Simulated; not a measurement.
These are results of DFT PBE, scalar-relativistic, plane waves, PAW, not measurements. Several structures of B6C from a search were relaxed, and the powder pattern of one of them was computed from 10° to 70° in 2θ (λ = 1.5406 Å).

Cu Kα1 powder pattern (kinematic, no thermal factors).
2θ (°) (relative intensity): 22.19 (100), 29.23 (3), 32.83 (3), 40.81 (15), 45.28 (1), 48.72 (2), 57.68 (8), 60.00 (2), 60.46 (1), 60.61 (2), 68.83 (2)

Question: Which structure gives it?
1.

```
B C
1.0
     2.64981    1.52987    2.72571
    -2.64981    1.52987    2.72571
     0.00000   -3.05974    2.72571
B C
6 1
Direct
  0.26543 0.73905 0.73905
  0.73905 0.26543 0.73905
  0.73905 0.73905 0.26543
  0.60266 0.60266 0.94760
  0.94760 0.60266 0.60266
  0.60266 0.94760 0.60266
  0.88567 0.88567 0.88567
```

2.

```
B C
1.0
     2.91140    0.00000    0.00000
     0.74583    2.81495    0.00000
     0.86702    0.45274    6.02360
B C
6 1
Direct
  0.03194 0.55338 0.70970
  0.60694 0.18648 0.70839
  0.94579 0.43405 0.30347
  0.44335 0.93030 0.30925
  0.07917 0.02791 0.86392
  0.98580 0.95856 0.14139
  0.40702 0.40933 0.46388
```

3.

```
B C
1.0
     3.72033   -1.81645    0.00000
     3.72033    1.81645    0.00000
    -3.64973    0.00000    3.88573
B C
6 1
Direct
  0.05681 0.05681 0.84908
  0.66460 0.66460 0.90888
  0.88712 0.37638 0.20491
  0.37638 0.88712 0.20491
  0.71120 0.21481 0.51164
  0.21481 0.71120 0.51164
  0.96073 0.96073 0.24009
```

4.

```
B C
1.0
    -2.11161    2.11161    2.93029
     2.11161   -2.11161    2.93029
     2.11161    2.11161   -2.93029
B C
6 1
Direct
  0.75579 0.75579 0.59301
  0.16278 0.16278 0.40699
  0.75579 0.16278 0.00000
  0.16278 0.75579 0.00000
  0.49438 0.49438 0.00000
  0.16851 0.16851 0.00000
  0.77484 0.77484 0.00000
```

Answer: 1. Its strongest line, at 2θ = 22.19°, has d = λ/(2 sin θ) = 4.002 Å and is the (1 0 1) reflection of the conventional R3m cell with a = 5.300 Å, c = 8.177 Å. The others have their strongest lines at 14.7° (P1); 23.9° (Cm); 29.9° (I4mm). In energy it lies 214 meV/atom above the lowest of those shown.

These are computed cells and needn't be stable.

Cost: 4 of the runs behind this (PBE cell relaxation; inputs of 7 atoms) took 2.6 to 7.4 min of wall time each, on one thread of Arm Neoverse N1. Launch command: `dft run input.yaml --threads 1 --pin off --max-ram 2560MiB --backend cpu --events-out ev --progress --plain --runs-dir out`. The hosts were shared with other jobs. The program was a development build.
